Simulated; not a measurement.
## ScTe2 (fluorite structure)

Computed with an electronic-structure code (plane waves, PAW, 420 eV cutoff): PBE, scalar-relativistic, no spin polarisation, Γ-centred 8×8×8 mesh, 0.05 eV Gaussian smearing. The datasets are the program's generated set soft_2.

```
Sc Te
1.0
     0.00000    3.56277    3.56277
     3.56277    0.00000    3.56277
     3.56277    3.56277    0.00000
Sc Te
1 2
Direct
  0.00000 0.00000 0.00000
  0.25000 0.25000 0.25000
  0.75000 0.75000 0.75000
```

The cell came from substitution into a structure type; no database entry of this phase was matched, which doesn't show that none exists.

The geometry was relaxed with PBE and stays fixed; the gap of the first row includes a band path, the others are on their meshes. A negative pressure means that the level wants a smaller cell.

```
                       level  k-mesh  gap (eV)  P (GPa)  rough cost (core-min)
                         PBE   8×8×8     metal      0.0                      –
                      PBEsol   8×8×8     metal     -2.4                   0.08
PBE with spin–orbit coupling   8×8×8     metal      0.1                    0.7
```

Problem. What do the gap and the pressure become under LDA (8×8×8)?

Solution. Gap zero (metallic), pressure -4.0 GPa; cost about 5 core-seconds.

Problem. What do the gap and the pressure become under r²SCAN (8×8×8, 500 eV)?

Solution. Gap zero (metallic), pressure -0.3 GPa; cost roughly 12 core-seconds.

**Why the levels differ.**

To first order a pressure P at this geometry moves the equilibrium volume by ΔV/V ≈ P/B0, with B0 = 52 GPa from PBE's equation of state: r²SCAN −0.35/52.5 = −0.7 %, about 29.9 Å³/atom; PBEsol −2.45/52.5 = −4.7 %, about 28.7 Å³/atom; LDA −3.97/52.5 = −7.6 %, about 27.9 Å³/atom (from 30.15). These are estimates, not relaxations, and those over 6 % overshoot where the cell shrinks, since it stiffens.

The pressures rise from LDA over PBEsol to PBE. The gradient terms favour an uneven density and so weaken the binding; PBEsol's are smaller than PBE's, and LDA has none.

The cell is a metal with an odd number of electrons, and spin polarisation wasn't tried.

Pressures are a third of the stress tensor's trace; costs are rough, on shared cores (Arm Neoverse V2).
